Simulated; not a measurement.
Crystal: Te2Os.

```
Os Te
1.0
     0.00000    3.35547    3.35547
     3.35547    0.00000    3.35547
     3.35547    3.35547    0.00000
Os Te
1 2
Cartesian
  0.0000 0.0000 0.0000
  1.6777 1.6777 1.6777
  5.0332 5.0332 5.0332
```

The cell comes from a database or a generator and needn't be the stable form of this composition.

Base run:

* Program: an electronic-structure code
* Functional: LDA
* Potentials or basis: built-in PAW
* Cutoff: 420 eV (not typed: the program's choice for these potentials)
* k mesh: 7 × 7 × 7
* Occupations: fermi-dirac, width 0.05 eV
* Spin: no spin polarisation

Its results: band gap on the k mesh none (metal or under the smearing width); pressure -13.5 GPa.

Task: The run is repeated on the same cell with these changes: functional from LDA to revPBE. What comes out?

Result: Band gap on the k mesh none (metal or under the smearing width); pressure -6.4 GPa.

revPBE binds less tightly than LDA, so the same cell stands under more pressure.

Caveats: spin-orbit coupling is left out, which moves the levels of the heavy elements; the PAW data sets come from PBE, with cores solved anew for the run's functional, which leaves a small shift of forces and pressure.

Wall times with 3 atoms in the input: revPBE band structure, 5 s; LDA band structure, 5 s. They ran on 2 threads of Arm Neoverse V1. Launch command: `dft run input.yaml --threads 2 --pin off --max-ram 5632MiB --backend cpu --events-out ev --progress --plain --runs-dir out`. This isn't a like-for-like benchmark. The hosts were shared, so the times are rough. The program was a development build.
